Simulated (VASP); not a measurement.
# Na: A learned difference between two levels of theory, by structures for the difference

Na, I-43d (no. 220), 16 atoms in the cell. PBE, delta-learned machine-learned force field; PAW potentials Na (PBE set).

| Structures for the difference | Force error with the learned difference (meV/Å) | Force error of the base level alone (meV/Å) | Time for a frame with the difference (s) | Time for a frame at the target level (s) | Time (s) |
|---|---|---|---|---|---|
| 8 | 5.2 | 15.5 | 11.7 | 44.9 | 997 |
| 30 | 5.0 | 15.5 | 11.8 | 45.4 | 2339 |

## Input of the first row

INCAR.step1:
```
SYSTEM = Na
ALGO = Normal ; EDIFF = 1E-6
ENCUT = 200 ; GGA = PE
IBRION = 11 ; ISIF = 2
ISMEAR = 1 ; ISYM = 0
KPAR = 4 ; LASPH = .TRUE.
LCHARG = .FALSE. ; LREAL = Auto
LWAVE = .FALSE. ; NELM = 80
NELMIN = 4 ; NSW = 8
PREC = Normal ; SIGMA = 0.25
```

INCAR.step2, as INCAR.step1 but for:
```
- GGA = PE
+ LMIXTAU = .TRUE.
+ METAGGA = R2SCAN
```

INCAR.step3:
```
SYSTEM = Na
LCHARG = .FALSE. ; LWAVE = .FALSE.
ML_CTIFOR = 0.002 ; ML_ICRITERIA = 0
ML_LMLFF = .TRUE. ; ML_MODE = select
```

INCAR.step4:
```
SYSTEM = Na
LCHARG = .FALSE. ; LWAVE = .FALSE.
ML_LMLFF = .TRUE. ; ML_MODE = refit
```

INCAR.step7:
```
SYSTEM = Na
ALGO = Normal ; EDIFF = 1E-6
ENCUT = 200 ; GGA = PE
IBRION = 11 ; ISIF = 2
ISMEAR = 1 ; ISYM = 0
KPAR = 4 ; LASPH = .TRUE.
LCHARG = .FALSE. ; LREAL = Auto
LWAVE = .FALSE. ; ML_LMLFF = .TRUE.
ML_MODE = delta ; ML_OUTPUT_MODE = 1
NELM = 80 ; NELMIN = 4
NSW = 8 ; PREC = Normal
SIGMA = 0.25
```

KPOINTS.step1:
```
k-points
0
Gamma
  3 3 3
```

KPOINTS.step3:
```
k-points
0
Gamma
  1 1 1
```

POSCAR.fr.step1:
```
  0.987310534359    0.039500050588    0.053022939239
  0.495815701293    0.539746705942    0.508525444505
  0.296502312392    0.233592342902    0.293772863963
  0.787013236398    0.763295588003    0.780910688819
  0.215095430731    0.770257486811    0.783468320398
  0.735635409406    0.220905073647    0.287374149928
  0.478438125792    0.012897877244    0.986569317267
  0.971677570596    0.527632192569    0.467572732133
  0.770064775301    0.274181577895    0.731282845771
  0.246233527299    0.758713438626    0.266537395539
  0.732692163868    0.780068119395    0.233913593744
  0.239667585700    0.257617163771    0.717700902117
  0.990280013646    0.021139973161    0.510132884766
  0.496271323839    0.492199359773    0.012847895648
  0.981840477893    0.494266183925    0.017780022303
  0.511084285040    0.984868684704    0.550576099565

  0.029573015333    0.954908989075    0.997796887433
  0.525166540987    0.498303180593    0.480876255590
  0.250589275880    0.242681263563    0.262323479987
  0.740666976737    0.687878117451    0.720075332466
  0.275876139511    0.716187933399    0.729206156293
  0.775097940986    0.220347303883    0.231252084231
  0.541694428746    0.979878854770    0.931227281145
  0.030708696892    0.499947942531    0.447181059291
  0.778366223329    0.221953696954    0.688732566616
  0.283866245911    0.698188789037    0.234204456826
  0.770728054579    0.727286049573    0.178494120761
  0.241390671362    0.218021122834    0.710060943712
  0.999125619000    0.930097062271    0.515608715550
  0.483981716990    0.436620561414    0.979293251713
  0.021429651846    0.450632374134    0.957084167630
  0.584359053865    0.961358118109    0.464273966914

  0.954045646299    0.015042938889    0.070162067934
  0.468804399207    0.481822704151    0.521060587464
  0.277109448298    0.206626846255    0.256334744088
  0.762476357727    0.673929731598    0.742414842932
  0.266428375873    0.745991403450    0.776557384252
  0.709072691236    0.260664639630    0.298414446843
  0.548902189010    0.993523459005    0.980674542637
  0.036029225720    0.487606144082    0.496864202051
  0.765569006018    0.195903628246    0.700176468156
  0.242767611947    0.741117634768    0.236063728856
  0.709037494615    0.690453445947    0.220795079168
  0.247735339946    0.187951393282    0.690532446176
  0.968458004873    0.946998596369    0.481709478376
  0.490620025403    0.408786999865    0.996611253433
  0.015305923123    0.464603786648    0.017592351341
  0.511978007336    0.949308500973    0.523222247022

  0.056679869954    0.912590128716    0.048054021801
  0.545078354322    0.393843732817    0.549448192854
  0.361526090394    0.159126278711    0.243480957705
  0.838895573634    0.641411544635    0.787496513582
  0.283738175942    0.666120685152    0.798556638038
  0.800662654835    0.165360801942    0.262529853450
  0.537178585705    0.911795909276    0.011709893517
  0.093614139993    0.361964517429    0.530655654277
  0.782354129682    0.156394894594    0.791801000245
  0.332154771990    0.702053973165    0.253090002325
  0.830528421303    0.651393555729    0.282872352367
  0.335721650628    0.156322492390    0.803589345117
  0.039993785041    0.935342861402    0.498475548102
  0.568913455279    0.431681708116    0.004325868481
  0.032766335120    0.398775022883    0.993784070472
  0.544838467051    0.913386115214    0.558448820291

  0.114271702798    0.972299510973    0.987068672354
  0.617135502384    0.412414631148    0.563433179681
  0.389209343539    0.140295654120    0.249623388941
  0.928354673970    0.653754410372    0.822074291262
  0.382950639396    0.634546070428    0.808606622872
  0.851288712187    0.183046840522    0.280884826261
  0.660320730282    0.908810650185    0.045732049106
  0.105935248906    0.399175990362    0.496011121927
  0.858737978654    0.172943748746    0.717619809076
  0.337406493953    0.687589434607    0.246744445539
  0.873876816419    0.659706730857    0.268250057915
  0.413355281755    0.143452059311    0.810120999787
  0.111895127663    0.865553213580    0.510867090881
  0.635747123700    0.390177496690    0.015987664789
  0.140788197569    0.354216939881    0.072308904825
  0.604935727316    0.921685576013    0.521995537848

  0.196163574194    0.914364976611    0.048907597132
  0.651781775429    0.377637023607    0.522606794430
  0.334708678484    0.179866747260    0.265333779714
  0.890604372875    0.696541288971    0.795614569165
  0.413787534341    0.650334928643    0.784074686670
  0.899537476951    0.176073760734    0.244992021238
  0.630589383939    0.960470996081    0.018204998214
  0.131119891632    0.407467283890    0.535209340333
  0.938192520347    0.117749992837    0.818011678919
  0.361651009773    0.611009382579    0.262825470120
  0.848738744005    0.631498852065    0.215741533922
  0.405808494029    0.197578175550    0.759165319906
  0.085039323727    0.907815595652    0.503862147620
  0.599569556896    0.346335200855    0.010368833914
  0.118089819619    0.411433687621    0.013160806854
  0.634683438905    0.912168671601    0.465967445372

  0.097232436361    0.893454392375    0.085905194347
  0.604123223921    0.415590389758    0.544715008856
  0.441882889722    0.146297604968    0.293507559493
  0.869272084462    0.672927251166    0.805571557443
  0.341726341193    0.664726761775    0.807474989373
  0.857689821414    0.136018535429    0.266394545592
  0.611115685447    0.911554215326    0.031829045689
  0.105412286806    0.398249595929    0.526410423314
  0.875153875948    0.124406892021    0.703708739957
  0.370706607042    0.576221302386    0.271707831048
  0.883434303484    0.620425142223    0.223913188264
  0.383379393690    0.071460675884    0.741798907378
  0.096428079578    0.793178562439    0.459522126099
  0.659817939971    0.356595702142    0.987313696809
  0.100086894916    0.340410825138    0.998429088395
  0.642013996655    0.832873528545    0.509693699272
```

POSCAR.fr.step2:
```
  0.987310534359    0.039500050588    0.053022939239
  0.495815701293    0.539746705942    0.508525444505
  0.296502312392    0.233592342902    0.293772863963
  0.787013236398    0.763295588003    0.780910688819
  0.215095430731    0.770257486811    0.783468320398
  0.735635409406    0.220905073647    0.287374149928
  0.478438125792    0.012897877244    0.986569317267
  0.971677570596    0.527632192569    0.467572732133
  0.770064775301    0.274181577895    0.731282845771
  0.246233527299    0.758713438626    0.266537395539
  0.732692163868    0.780068119395    0.233913593744
  0.239667585700    0.257617163771    0.717700902117
  0.990280013646    0.021139973161    0.510132884766
  0.496271323839    0.492199359773    0.012847895648
  0.981840477893    0.494266183925    0.017780022303
  0.511084285040    0.984868684704    0.550576099565

  0.029573015333    0.954908989075    0.997796887433
  0.525166540987    0.498303180593    0.480876255590
  0.250589275880    0.242681263563    0.262323479987
  0.740666976737    0.687878117451    0.720075332466
  0.275876139511    0.716187933399    0.729206156293
  0.775097940986    0.220347303883    0.231252084231
  0.541694428746    0.979878854770    0.931227281145
  0.030708696892    0.499947942531    0.447181059291
  0.778366223329    0.221953696954    0.688732566616
  0.283866245911    0.698188789037    0.234204456826
  0.770728054579    0.727286049573    0.178494120761
  0.241390671362    0.218021122834    0.710060943712
  0.999125619000    0.930097062271    0.515608715550
  0.483981716990    0.436620561414    0.979293251713
  0.021429651846    0.450632374134    0.957084167630
  0.584359053865    0.961358118109    0.464273966914

  0.954045646299    0.015042938889    0.070162067934
  0.468804399207    0.481822704151    0.521060587464
  0.277109448298    0.206626846255    0.256334744088
  0.762476357727    0.673929731598    0.742414842932
  0.266428375873    0.745991403450    0.776557384252
  0.709072691236    0.260664639630    0.298414446843
  0.548902189010    0.993523459005    0.980674542637
  0.036029225720    0.487606144082    0.496864202051
  0.765569006018    0.195903628246    0.700176468156
  0.242767611947    0.741117634768    0.236063728856
  0.709037494615    0.690453445947    0.220795079168
  0.247735339946    0.187951393282    0.690532446176
  0.968458004873    0.946998596369    0.481709478376
  0.490620025403    0.408786999865    0.996611253433
  0.015305923123    0.464603786648    0.017592351341
  0.511978007336    0.949308500973    0.523222247022

  0.056679869954    0.912590128716    0.048054021801
  0.545078354322    0.393843732817    0.549448192854
  0.361526090394    0.159126278711    0.243480957705
  0.838895573634    0.641411544635    0.787496513582
  0.283738175942    0.666120685152    0.798556638038
  0.800662654835    0.165360801942    0.262529853450
  0.537178585705    0.911795909276    0.011709893517
  0.093614139993    0.361964517429    0.530655654277
  0.782354129682    0.156394894594    0.791801000245
  0.332154771990    0.702053973165    0.253090002325
  0.830528421303    0.651393555729    0.282872352367
  0.335721650628    0.156322492390    0.803589345117
  0.039993785041    0.935342861402    0.498475548102
  0.568913455279    0.431681708116    0.004325868481
  0.032766335120    0.398775022883    0.993784070472
  0.544838467051    0.913386115214    0.558448820291

  0.114271702798    0.972299510973    0.987068672354
  0.617135502384    0.412414631148    0.563433179681
  0.389209343539    0.140295654120    0.249623388941
  0.928354673970    0.653754410372    0.822074291262
  0.382950639396    0.634546070428    0.808606622872
  0.851288712187    0.183046840522    0.280884826261
  0.660320730282    0.908810650185    0.045732049106
  0.105935248906    0.399175990362    0.496011121927
  0.858737978654    0.172943748746    0.717619809076
  0.337406493953    0.687589434607    0.246744445539
  0.873876816419    0.659706730857    0.268250057915
  0.413355281755    0.143452059311    0.810120999787
  0.111895127663    0.865553213580    0.510867090881
  0.635747123700    0.390177496690    0.015987664789
  0.140788197569    0.354216939881    0.072308904825
  0.604935727316    0.921685576013    0.521995537848

  0.196163574194    0.914364976611    0.048907597132
  0.651781775429    0.377637023607    0.522606794430
  0.334708678484    0.179866747260    0.265333779714
  0.890604372875    0.696541288971    0.795614569165
  0.413787534341    0.650334928643    0.784074686670
  0.899537476951    0.176073760734    0.244992021238
  0.630589383939    0.960470996081    0.018204998214
  0.131119891632    0.407467283890    0.535209340333
  0.938192520347    0.117749992837    0.818011678919
  0.361651009773    0.611009382579    0.262825470120
  0.848738744005    0.631498852065    0.215741533922
  0.405808494029    0.197578175550    0.759165319906
  0.085039323727    0.907815595652    0.503862147620
  0.599569556896    0.346335200855    0.010368833914
  0.118089819619    0.411433687621    0.013160806854
  0.634683438905    0.912168671601    0.465967445372

  0.097232436361    0.893454392375    0.085905194347
  0.604123223921    0.415590389758    0.544715008856
  0.441882889722    0.146297604968    0.293507559493
  0.869272084462    0.672927251166    0.805571557443
  0.341726341193    0.664726761775    0.807474989373
  0.857689821414    0.136018535429    0.266394545592
  0.611115685447    0.911554215326    0.031829045689
  0.105412286806    0.398249595929    0.526410423314
  0.875153875948    0.124406892021    0.703708739957
  0.370706607042    0.576221302386    0.271707831048
  0.883434303484    0.620425142223    0.223913188264
  0.383379393690    0.071460675884    0.741798907378
  0.096428079578    0.793178562439    0.459522126099
  0.659817939971    0.356595702142    0.987313696809
  0.100086894916    0.340410825138    0.998429088395
  0.642013996655    0.832873528545    0.509693699272
```

6 further input files aren't shown.

Commands (each step's output is kept before the next begins):
```
cat potpaw_PBE.64/Na/POTCAR > POTCAR
# POSCAR.fr: 7 further structures after the one in POSCAR, taken evenly from ML_AB
cp INCAR.step1 INCAR
cp KPOINTS.step1 KPOINTS
cp POSCAR.step1 POSCAR
mpirun -np 4 vasp_std < POSCAR.fr > vasp.out
# POSCAR.fr: 7 further structures after the one in POSCAR, taken evenly from ML_AB
cp INCAR.step2 INCAR
mpirun -np 4 vasp_std < POSCAR.fr > vasp.out
# ML_AB written from the two interactive runs: energies, forces and stresses of the target level less those of the base level
cp INCAR.step3 INCAR
cp KPOINTS.step3 KPOINTS
cp POSCAR.step3 POSCAR
mpirun -np 4 vasp_gam > vasp.out
cp ML_ABN ML_AB
cp INCAR.step4 INCAR
mpirun -np 4 vasp_gam > vasp.out
# POSCAR.test: 7 further structures after the one in POSCAR, taken evenly from XDATCAR of a force-field run
cp INCAR.step1 INCAR
cp KPOINTS.step1 KPOINTS
cp POSCAR.step5 POSCAR
mpirun -np 4 vasp_std < POSCAR.test > vasp.out
# POSCAR.test: 7 further structures after the one in POSCAR, taken evenly from XDATCAR of a force-field run
cp INCAR.step2 INCAR
mpirun -np 4 vasp_std < POSCAR.test > vasp.out
cp ML_FFN ML_FF
# POSCAR.test: 7 further structures after the one in POSCAR, taken evenly from XDATCAR of a force-field run
cp INCAR.step7 INCAR
mpirun -np 4 vasp_std < POSCAR.test > vasp.out
```

Changes of the last row against the first:
```
(steps 1 and 2)
- NSW = 8
+ NSW = 30
```

VASP 6.6.1 took 997 s on 4 cores (AMD EPYC 7571), a shared host.
